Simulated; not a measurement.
**What DFT gives for K2Se**

```
CELL_PARAMETERS angstrom
0.00000 3.81519 3.81519
3.81519 0.00000 3.81519
3.81519 3.81519 0.00000
ATOMIC_POSITIONS crystal
Se 0.00000 0.00000 0.00000
K 0.25000 0.25000 0.25000
K 0.75000 0.75000 0.75000
```

Method: PBE, no spin polarisation; PAW, plane waves to 420 eV, 6×6×6 Γ-centred mesh, gaussian occupations (width 0.1073 eV), atoms fixed.

(1) Is it stable against the elements?

(2) Give the Bader charges.

(3) Describe some of the short contacts.

(4) What is the character of the valence top and the conduction bottom?

(5) Is there a gap, and of what kind?

Origin: a known structure type with other elements, at an estimated volume, so it need not be a known compound.

Answers

(1) -1.10 eV an atom against the elements' usual phases (free molecules for gases, crystals otherwise, with no correction for O₂ or N₂), so it is bound against them; other compounds may still compete. Relaxing would lower it.

(2) Bader charges in e: K +0.75, Se -1.50. In the mean K gives up most and Se takes most.

(3) Se–K at 3.30 Å: least valence density 0.09 e/Å³ and ELF 0.06 there, a closed-shell (ionic or weak) contact. K–K at 3.82 Å: least valence density 0.02 e/Å³ and ELF 0.01 there, so no covalent bond. These are pseudo-fields; inside the PAW spheres they differ from the all-electron ones.

(4) Within 0.7 eV of the edges, the states project mainly on Se p (89 %) below the gap and on K s (73 %) and Se s (14 %) above it.

(5) The gap is 2.19 eV, indirect (the least direct gap found is 2.34 eV).

The run behind this (3 atoms in its input) took 12 s on one thread (processor not recorded). The program was a development build.
